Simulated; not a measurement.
Steps from a short run of molecular dynamics on a 2×2×2 supercell (16 atoms) of MgO (zincblende), relaxed with r2SCAN; forces from PBEsol in a plane-wave code, 4×4×4 mesh, Fermi-Dirac smearing of 0.190 eV, Langevin thermostat and barostat (NPT), set at 2200 K. Computed, non-magnetic; the trajectory is short and the cell small, so nothing here is a converged average. The structure comes from a prototype and may be hypothetical.

**Question.** At 6 fs the positions in Å are
```
cell (Å): 0.000 4.565 4.565; 4.565 0.000 4.565; 4.565 4.565 0.000
Mg   0.061  -0.031  -0.044
O    1.162   1.078   1.080
Mg   2.303   2.298   0.054
O    3.362   3.410   1.186
Mg   2.161  -0.058   2.239
O    3.458   1.157   3.357
Mg   4.553   2.302   2.319
O    5.753   3.567   3.334
Mg  -0.013   2.205   2.333
O    1.125   3.422   3.508
Mg   2.283   4.656   2.289
O    3.464   5.668   3.459
Mg   2.388   2.300   4.547
O    3.396   3.379   5.698
Mg   4.568   4.626   4.596
O    5.672   5.718   5.631
```
What are the forces, and how far does the free energy (smearing included) lie above that of step 0, with the atoms on their sites?

**Answer.** 64.1 meV an atom; forces in eV/Å:
```
cell (Å), as above: 0.000 4.565 4.565; 4.565 0.000 4.565; 4.565 4.565 0.000
Mg  -1.589   0.400   0.529
O   -0.533   0.987   0.219
Mg  -0.346   0.078  -0.693
O    0.578   0.697  -0.076
Mg   2.922   1.670  -1.278
O   -0.313  -0.717   0.489
Mg   0.435   0.346  -0.721
O   -1.902  -2.599   2.555
Mg   0.606   0.827  -0.554
O    0.796  -0.649  -1.489
Mg  -0.466  -0.823  -0.070
O   -0.924   0.605  -0.112
Mg  -1.055  -0.677  -0.476
O    0.993   0.411   0.606
Mg  -0.100  -1.266  -0.076
O    0.897   0.710   1.148
```

**Question.** At 30 fs the positions in Å are
```
cell (Å): 0.000 4.577 4.577; 4.577 0.000 4.577; 4.577 4.577 0.000
Mg   0.086  -0.056  -0.149
O    1.131   1.047   0.895
Mg   2.246   2.434   0.122
O    3.317   3.581   1.345
Mg   2.263  -0.102   1.999
O    3.439   0.997   3.195
Mg   4.600   2.347   2.449
O    5.518   3.612   3.642
Mg   0.059   2.090   2.377
O    1.244   3.285   3.392
Mg   2.332   4.877   2.264
O    3.358   5.797   3.554
Mg   2.566   2.296   4.420
O    3.604   3.349   5.935
Mg   4.566   4.702   4.708
O    5.941   5.866   5.579
```
What are the forces, and how far does the free energy (smearing included) lie above that of step 0, with the atoms on their sites?

**Answer.** 155.7 meV an atom; forces in eV/Å:
```
cell (Å), as above: 0.000 4.577 4.577; 4.577 0.000 4.577; 4.577 4.577 0.000
Mg  -1.471  -1.365  -0.446
O    0.197   0.678   1.631
Mg   0.051   0.620  -0.198
O    1.791  -1.025  -1.381
Mg  -0.504   0.383   1.978
O    0.468   0.264   0.568
Mg   0.021   0.602  -1.654
O    1.884  -1.815  -2.239
Mg   0.749   0.576  -0.315
O    0.057   1.051  -0.027
Mg  -0.657  -1.728   0.702
O    0.363   0.408   0.764
Mg  -0.608  -0.122   0.485
O   -0.293  -0.169  -2.028
Mg  -0.444   0.897   1.227
O   -1.604   0.744   0.933
```

**Question.** At 36 fs the positions in Å are
```
cell (Å): 0.000 4.583 4.583; 4.583 0.000 4.583; 4.583 4.583 0.000
Mg   0.013  -0.061  -0.179
O    1.141   1.068   0.878
Mg   2.210   2.497   0.103
O    3.401   3.675   1.381
Mg   2.358  -0.136   2.018
O    3.428   0.902   3.195
Mg   4.608   2.369   2.449
O    5.507   3.541   3.698
Mg   0.106   2.104   2.374
O    1.336   3.247   3.355
Mg   2.347   4.849   2.235
O    3.366   5.858   3.588
Mg   2.586   2.281   4.404
O    3.652   3.373   5.957
Mg   4.542   4.716   4.744
O    5.950   5.987   5.683
```
What are the forces, and how far does the free energy (smearing included) lie above that of step 0, with the atoms on their sites?

**Answer.** 170.7 meV an atom; forces in eV/Å:
```
cell (Å), as above: 0.000 4.583 4.583; 4.583 0.000 4.583; 4.583 4.583 0.000
Mg   0.274  -1.341   0.412
O    0.129  -0.107   1.524
Mg   0.668  -0.147   0.359
O    1.764  -2.063  -2.354
Mg  -2.337   0.877   1.206
O    0.733   1.614   0.685
Mg  -0.036   0.148  -1.548
O    1.191  -0.478  -1.778
Mg   0.407   0.079  -0.309
O   -0.544   1.606  -0.005
Mg  -0.925  -0.310   1.978
O    0.404   0.100   0.258
Mg  -0.463  -0.250   0.979
O    0.228  -0.782  -2.333
Mg   0.171   0.957   0.580
O   -1.663   0.100   0.345
```

**Question.** At 48 fs the positions in Å are
```
cell (Å): 0.000 4.598 4.598; 4.598 0.000 4.598; 4.598 4.598 0.000
Mg  -0.076  -0.041  -0.199
O    1.240   1.052   0.951
Mg   2.158   2.614   0.054
O    3.653   3.773   1.295
Mg   2.458  -0.172   2.105
O    3.466   0.866   3.262
Mg   4.623   2.418   2.411
O    5.549   3.478   3.618
Mg   0.175   2.142   2.327
O    1.514   3.240   3.261
Mg   2.300   4.742   2.249
O    3.401   5.954   3.643
Mg   2.623   2.221   4.422
O    3.779   3.392   5.852
Mg   4.547   4.730   4.804
O    5.862   6.214   5.923
```
What are the forces, and how far does the free energy (smearing included) lie above that of step 0, with the atoms on their sites?

**Answer.** 215.1 meV an atom; forces in eV/Å:
```
cell (Å), as above: 0.000 4.598 4.598; 4.598 0.000 4.598; 4.598 4.598 0.000
Mg   3.240  -1.300   1.609
O   -0.132   0.075   0.611
Mg   1.957  -2.307   1.212
O   -1.418  -1.054  -0.860
Mg  -2.649  -0.023  -0.224
O   -0.003   2.415  -0.171
Mg  -1.281   0.331  -0.770
O    0.291   2.169  -0.422
Mg   0.038  -0.706   0.227
O   -1.042   1.017   0.079
Mg   0.553   0.875   1.409
O    0.632  -0.133  -0.464
Mg  -0.971   0.345   1.572
O   -0.888  -0.893  -0.726
Mg   0.616   1.540  -1.332
O    1.058  -2.352  -1.748
```

**Question.** At 54 fs the positions in Å are
```
cell (Å): 0.000 4.603 4.603; 4.603 0.000 4.603; 4.603 4.603 0.000
Mg  -0.030  -0.037  -0.176
O    1.295   1.002   0.985
Mg   2.170   2.611   0.044
O    3.737   3.765   1.189
Mg   2.438  -0.183   2.147
O    3.505   0.922   3.285
Mg   4.611   2.433   2.399
O    5.584   3.536   3.538
Mg   0.207   2.144   2.312
O    1.573   3.268   3.214
Mg   2.286   4.704   2.280
O    3.397   5.996   3.654
Mg   2.638   2.186   4.472
O    3.812   3.391   5.763
Mg   4.546   4.753   4.807
O    5.843   6.246   6.029
```
What are the forces, and how far does the free energy (smearing included) lie above that of step 0, with the atoms on their sites?

**Answer.** 223.8 meV an atom; forces in eV/Å:
```
cell (Å), as above: 0.000 4.603 4.603; 4.603 0.000 4.603; 4.603 4.603 0.000
Mg   3.358  -0.382   0.074
O   -0.258   0.690   0.346
Mg   1.373  -1.835   0.747
O   -3.034  -1.207   0.939
Mg  -1.606  -0.275  -0.175
O   -0.038   1.366  -0.323
Mg  -2.087   0.935   0.037
O    0.859   1.945   0.505
Mg  -0.198  -0.539   0.211
O   -1.285  -0.291   0.885
Mg   1.499   1.674   0.398
O    0.977  -0.377  -0.771
Mg  -1.290   0.880   1.281
O   -1.386  -1.274   0.515
Mg   0.783   1.891  -1.721
O    2.333  -3.201  -2.947
```

**Question.** At 60 fs the positions in Å are
```
cell (Å): 0.000 4.608 4.608; 4.608 0.000 4.608; 4.608 4.608 0.000
Mg   0.069  -0.042  -0.151
O    1.364   0.959   1.049
Mg   2.197   2.578  -0.002
O    3.769   3.754   1.102
Mg   2.387  -0.199   2.183
O    3.532   0.997   3.280
Mg   4.551   2.455   2.398
O    5.637   3.619   3.481
Mg   0.242   2.109   2.298
O    1.629   3.288   3.173
Mg   2.311   4.718   2.313
O    3.409   6.023   3.660
Mg   2.631   2.182   4.515
O    3.806   3.350   5.678
Mg   4.544   4.800   4.780
O    5.857   6.219   6.106
```
What are the forces, and how far does the free energy (smearing included) lie above that of step 0, with the atoms on their sites?

**Answer.** 202.7 meV an atom; forces in eV/Å:
```
cell (Å), as above: 0.000 4.608 4.608; 4.608 0.000 4.608; 4.608 4.608 0.000
Mg   2.677   0.709  -1.447
O   -0.631   1.256  -0.470
Mg   0.765  -0.971   0.861
O   -3.593  -1.475   1.874
Mg  -0.100  -0.376   0.079
O    0.223  -0.007   0.244
Mg  -1.108   1.023  -0.104
O    0.553   1.112   0.802
Mg  -0.293   0.086   0.077
O   -1.756  -1.134   1.479
Mg   1.743   2.027  -0.439
O    1.243  -0.664  -1.164
Mg  -1.241   0.714   0.959
O   -1.010  -0.783   0.994
Mg   0.730   1.079  -0.927
O    1.797  -2.594  -2.819
```

The PBEsol dynamics run behind this (16 atoms in its input) was stopped at its time limit after 7.6 min of wall time on 4 threads (processor not recorded). Command: `dft run input.yaml --threads 4 --pin off --max-ram 3686MiB --backend cpu --events-out ev --progress --plain --runs-dir out`. The program was a development build.
